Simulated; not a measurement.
Theory: DFT PBE, scalar-relativistic, plane waves, PAW. Several structures of Si₅Sn were relaxed, and the powder pattern of one of them was computed from 10° to 70° in 2θ (λ = 1.5406 Å; lines under 1 % are left out).

Cu Kα1 powder pattern (kinematic, no thermal factors).
2θ (°) (relative intensity): 10.97 (1), 21.41 (100), 22.05 (47), 24.12 (92), 30.92 (15), 33.34 (4), 37.54 (23), 39.23 (25), 39.97 (73), 43.62 (46), 43.96 (6), 44.97 (6), 49.40 (30), 50.32 (3), 51.07 (35), 55.99 (5), 58.88 (12), 59.97 (2), 60.10 (14), 61.71 (8), 63.66 (4), 64.44 (12), 67.74 (4), 68.87 (5), 69.37 (28)

**Question.** Which structure gives it?
A.

```
Si Sn
1.0
     3.30674    0.00000    0.00000
     0.00000    3.36478    0.00000
     0.00000    0.00000    9.19852
Si Sn
5 1
Direct
  0.00000 0.00000 0.77069
  0.50000 0.50000 0.64576
  0.00000 0.00000 0.50000
  0.50000 0.50000 0.35424
  0.00000 0.00000 0.22931
  0.50000 0.50000 0.00000
```

B.

```
Si Sn
1.0
     3.64535    0.00000    0.00000
    -1.82268    3.15697    0.00000
     0.00000    0.00000    9.60529
Si Sn
5 1
Direct
  0.00000 0.00000 0.00000
  0.33333 0.66667 0.84005
  0.66667 0.33333 0.71055
  0.33333 0.66667 0.28945
  0.66667 0.33333 0.15995
  0.00000 0.00000 0.50000
```

C.

```
Si Sn
1.0
     3.56520    0.00000    0.00000
    -1.78260    3.08756    0.00000
     0.00000    0.00000   10.17680
Si Sn
5 1
Direct
  0.00000 0.00000 0.65897
  0.00000 0.00000 0.34103
  0.33333 0.66667 0.78575
  0.33333 0.66667 0.21424
  0.33333 0.66667 0.50000
  0.00000 0.00000 0.00000
```

D.

```
Si Sn
1.0
     4.78786    0.00000    0.00000
    -2.39393    4.14641    0.00000
     0.00000    0.00000    8.05683
Si Sn
5 1
Direct
  0.50000 0.00000 0.50000
  0.00000 0.50000 0.50000
  0.50000 0.50000 0.50000
  0.00000 0.00000 0.66026
  0.00000 0.00000 0.33975
  0.00000 0.00000 0.00000
```

**Answer.** D. Its strongest line, at 2θ = 21.41°, has d = λ/(2 sin θ) = 4.146 Å and is the (1 0 0) reflection of the conventional P6/mmm cell with a = 4.788 Å, c = 8.057 Å. The others have their strongest lines at 38.1° (A); 34.0° (B); 39.4° (C).

The cells needn't be stable.
